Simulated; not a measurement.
# LiBH₄ (P1) at 2 levels of theory

One geometry, relaxed with PBE; plane waves with PAW potentials, scalar-relativistic. No spin polarisation. Gaps are the least over mesh and band path; pressure is positive in compression.

```
CELL_PARAMETERS angstrom
4.21072 0.00000 0.00000
2.06728 4.31866 0.00000
0.01957 1.63088 6.77938
ATOMIC_POSITIONS crystal
Li 0.78576 0.42599 0.91602
Li 0.28874 0.42396 0.41630
B 0.29442 0.41694 0.76611
B 0.79110 0.41250 0.26658
H 0.08168 0.62475 0.84015
H 0.78001 0.20203 0.39783
H 0.43272 0.54739 0.64773
H 0.52270 0.54013 0.15057
H 0.14776 0.29393 0.68536
H 0.05608 0.28588 0.18431
H 0.51682 0.20286 0.89340
H 0.80221 0.62366 0.33562
```

```
level  cutoff (eV)  k mesh  gap (eV)  pressure (GPa)
  PBE          420   6×6×4      6.18             0.0
```

What comes out on the same cell with r2SCAN?

| level | cutoff (eV) | k mesh | gap (eV) | pressure (GPa) |
| --- | --- | --- | --- | --- |
| r2SCAN | 500 | 6×6×4 | 6.65 | -0.8 |

The cell holds layers, chains or molecules and no dispersion correction was added, so their binding is poorly described.

It was reached by relaxing an invented guess, and it needn't be the stable form of this composition.

Wall time of the runs with 12 atoms in the input, where recorded: PBE cell relaxation, 8.4 s; PBE single point, 22 s; r2SCAN single point, 34 s. They ran on 4 threads of Intel Xeon 6975P-C (Granite Rapids). This isn't a like-for-like benchmark. The hosts were shared, and the program was a development build.
